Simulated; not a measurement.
Computed with DFT PBE, scalar-relativistic, plane waves, PAW. All cells share a 420 eV cutoff and Γ-centred k meshes spaced about 0.3 Å⁻¹ or finer (0.25 for metals, 2π included). No spin polarisation.

This relaxed Ti₃AlB₃ cell comes from a structure search over trial cells.

Space group P-3m1 (No. 164). a = 3.011 Å, b = 3.011 Å, c = 21.018 Å, α = 90.00°, β = 90.00°, γ = 120.00°
```tsv
atom	site	symmetry	x	y	z
Ti	2d	3m.	0.6667	0.3333	0.4477
Ti	2c	3m.	0.0000	0.0000	0.0775
Ti	2c	3m.	0.0000	0.0000	0.7714
Al	2d	3m.	0.6667	0.3333	0.6629
B	2d	3m.	0.6667	0.3333	0.8457
B	2d	3m.	0.3333	0.6667	0.8450
B	2d	3m.	0.3333	0.6667	0.9999
```

Question: Is it a true minimum?

Answer: As far as tested, yes. The phonons at Γ show no imaginary mode. (Phonon run: 12×12×2 k mesh, Gaussian smearing of 0.10 eV.) After random moves of the atoms it relaxes back. Other q points weren't tested. The optical modes at Γ run from 50 to 928 cm⁻¹. Around Ti on its first site lie 3 Ti at 2.80 Å, 3 Al at 2.90 Å and 6 Ti at 3.01 Å; around Ti on its second site lie 12 B at 2.37–2.38 Å; around Al lie 6 Ti at 2.87–2.90 Å and 6 Al at 3.01 Å; B on its first site is surrounded by 3 B at 1.74 Å and 6 Ti at 2.34–2.37 Å; 3 more sites not described.

Phonons of metals hang on the k mesh and the smearing.

Wall-clock times, where recorded: PBE cell relaxation (14 atoms), 88 s on one thread; PBE phonon run, 6.8 min on 3 threads. They ran on Intel Xeon Platinum 8488C (Sapphire Rapids). Each time covers all that its run computed. The hosts were shared, so the times are rough. The program was a development build.
